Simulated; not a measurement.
**Two states of CsCrP$_{2}$S$_{7}$**

```xyz
11
Lattice="9.7086 0.0000 0.0000 0.0308 6.5007 0.0000 0.0000 0.0000 15.6468" Properties=species:S:1:pos:R:3 pbc="T T T"
Cs    6.1673    1.1373    3.3219
Cr    1.7347    3.8486    2.9370
P     4.2768    4.5849    1.3837
P     0.6170    0.8351    3.2695
S     4.0197    4.7038    3.3415
S     9.5289    2.5470    2.2450
S     2.6551    3.5110    0.6589
S     2.5074    1.4850    3.7815
S     6.0122    3.6276    0.7726
S     0.4850    5.6990    2.1863
S     4.2184    0.0984    0.6904
```

Single point with r2SCAN. Cutoff 500 eV, PAW datasets, 2×3×1 (shifted by 0, 0.5, 0 steps) k mesh, gaussian filling (width 0.1753 eV).

State A: no moments (no spin polarisation). State B: Cr2 up (collinear spin).

Problem. Compare the two self-consistent states.

Solution. State B is lower by 197.6 meV an atom at zero smearing; in free energy at this smearing B lies -191.8 meV an atom from A.

```json
{"state": "A", "free energy (meV/atom)": "191.8", "largest moment in a small sphere (μB)": "0.00", "net moment (μB/cell)": "0.00", "gap on mesh (eV)": "metal", "pressure (GPa)": "-1.2", "largest force (eV/Å)": "3.68"}
{"state": "B", "free energy (meV/atom)": "0.0", "largest moment in a small sphere (μB)": "2.83", "net moment (μB/cell)": "1.08", "gap on mesh (eV)": "0.31", "pressure (GPa)": "-0.7", "largest force (eV/Å)": "2.79"}
```

Origin: a slab in vacuum, so it need not be a known compound. Caveats: the exchange-correlation potential is rough where the density is thin; semilocal functionals often miss the gap of such magnets; the k mesh is coarse if the cell is a metal; atoms or cell far from equilibrium; wide smearing; the gap is not wide against the smearing; stress is the mean over slab and vacuum; odd electron count without spin polarisation, so a magnetic state may lie lower.

Time and hardware: of two timed runs behind this (inputs of 11 atoms), the shorter needed 55 s of wall time and the longer 78 s, on 4 threads (processor not recorded). The program was a development build.
